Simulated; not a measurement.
# TlBr: the band gap up the ladder of functionals

One table from this session's results is given with a row withheld; the runs are named, their logs left out.

The runs shown are made with an electronic-structure code. PAW datasets, plane waves. Values at 0 K without nuclear motion; spin polarisation is off, and the phase may be a hypothetical one.

**The structure to begin with**

The cell was relaxed beforehand with r2SCAN.

The sheet's in-plane cell has a = 4.360 Å, b = 4.360 Å (γ = 120.0°), and its outermost atoms lie 1.64 Å apart along the normal. Near Tl stand 3 Br at 3.00 Å; near Br stand 3 Tl at 3.00 Å.

As a file:

```
Tl Br
1.0
     4.36023    0.00000    0.00000
    -2.18012    3.77607    0.00000
     0.00000    0.00000   24.60000
Tl Br
1 1
Direct
  0.33333 0.66667 0.30009
  0.66667 0.33333 0.36658
```
Two periodic directions, a and b.

Set-up of the first run:

input.yaml reads:

```yaml
crystal:
  lattice:
    - [4.3602334313, 0.0, 0.0]
    - [-2.1801167157, 3.776072918, 0.0]
    - [0.0, 0.0, 24.6]
  atoms:
    - { symbol: Tl, position: [0.3333333333, 0.6666666667, 0.3000869734] }
    - { symbol: Br, position: [0.6666666667, 0.3333333333, 0.3665796933] }
  periodic: [true, true, false]
kpoints:
  mp_grid: { grid: [12, 12, 1] }
  band_path:
    path:
      - [0, 0, 0]
      - [0.5, 0, 0]
      - [0.3333333333333, 0.3333333333333, 0]
      - [0, 0, 0]
    npoints: 10
hamiltonian:
  xc: pbe
scf:
  occupations: { method: fermi_dirac, width: 0.02 }
  n_extra_bands: 4
output:
  forces: true
  stress: true
  eigenvalues: true
```

Command:

```console
> dft run input.yaml --threads 2 --pin off --max-ram 20275MiB --backend cpu --events-out ev --progress --plain --runs-dir out
```

Steps of the session up to this table: PBE bands along the symmetry lines; Single point with r2SCAN; Single point with HSE06; PBE+SOC; Single point with PBE0; Single point with LDA; HSE06+SOC; r2SCANh; Hartree-Fock at the same geometry.

One table of the session follows, with a row left open; its other results are not shown here.

```
       level  gap (eV)
         PBE         ?
      r2SCAN      3.58
       HSE06      3.84
     PBE+SOC      2.86
        PBE0      4.53
         LDA      2.98
   HSE06+SOC      3.65
     r2SCANh      4.11
Hartree-Fock      8.17
```

**Question.** Estimate the row for PBE.

**Answer.** gap (eV): 3.06. In the column «gap (eV)» it lies between LDA (2.98) and r2SCAN (3.58).

Meshes: PBE 12×12×1, r2SCAN 12×12×1, HSE06 6×6×1, PBE+SOC 12×12×1, PBE0 6×6×1, LDA 12×12×1, HSE06+SOC 6×6×1, r2SCANh 6×6×1, Hartree-Fock 6×6×1

The gap runs from 2.86 eV (PBE+SOC) to 8.17 eV (Hartree-Fock). PBE reaches 80 % of the HSE06 value, and r2SCAN 93 %. PBE0 lies 0.69 eV above HSE06, which differs from it by screening the long-range exchange.

Caveats from the session: Warnings in the runs' records: slab cell height set, stress exchange threshold loose, stress scf threshold loose, xc potential rough in thin density.

Run times: 9 timed runs behind this (inputs of 2 atoms) took 6 to 94 s of wall time each (median 52 s), on 2 threads of AMD EPYC 7R13 (Zen 3), plus one NVIDIA H100 GPU for 6 of the runs. For example: LDA single point, 6 s on 2 threads; PBE band structure, 7.8 s on 2 threads; r2SCAN single point, 13 s on 2 threads; HSE06 single point, 52 s on one NVIDIA H100 GPU, with 2 threads; r2SCANh single point, 67 s on one NVIDIA H100 GPU, with 2 threads; PBE0 single point, 76 s on one NVIDIA H100 GPU, with 2 threads. Each time covers all that its run computed. The hosts were shared with other jobs. The program was a development build.
